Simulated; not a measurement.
**Two states of VN**

```
V N
1.0
     4.22804    2.11402    2.11402
     2.11402    4.22804    2.11402
     2.11402    2.11402    4.22804
V N
2 2
Cartesian
  0.0000 0.0000 0.0000
  4.2280 4.2280 4.2280
  2.1140 2.1140 2.1140
  6.3421 6.3421 6.3421
```

Single point with PBE, with U_eff = 2.52 eV on V d (all-electron-ortho-atomic projectors). Cutoff 420 eV, PAW datasets, 7×7×7 Γ-centred k mesh, fermi-dirac filling (width 0.1 eV).

State A: V1 up, V2 up (collinear spin). State B: V1 up, V2 down (collinear spin).

Which state is lower, and how do they differ?

State B is lower by 97.0 meV an atom at zero smearing; in free energy at this smearing B lies -93.0 meV an atom from A.

| state | free energy (meV/atom) | largest moment in a small sphere (μB) | net moment (μB/cell) | gap on mesh (eV) | pressure (GPa) | largest force (eV/Å) |
| --- | --- | --- | --- | --- | --- | --- |
| A | 93.0 | 1.49 | 3.64 | metal | 4.8 | 0.24 |
| B | 0.0 | 1.47 | 0.00 | metal | 1.4 | 0.00 |

Origin: a known structure type with other elements, at an estimated volume, so it need not be a known compound. Caveats: another magnetic order, which this cell may not hold, can open a gap; the k mesh is coarse if the cell is a metal; the state breaks the symmetry of the cell.

Cost: of two timed runs behind this (inputs of 4 atoms), the shorter needed 36 s of wall time and the longer 88 s, on one thread (processor not recorded). The program was a development build.
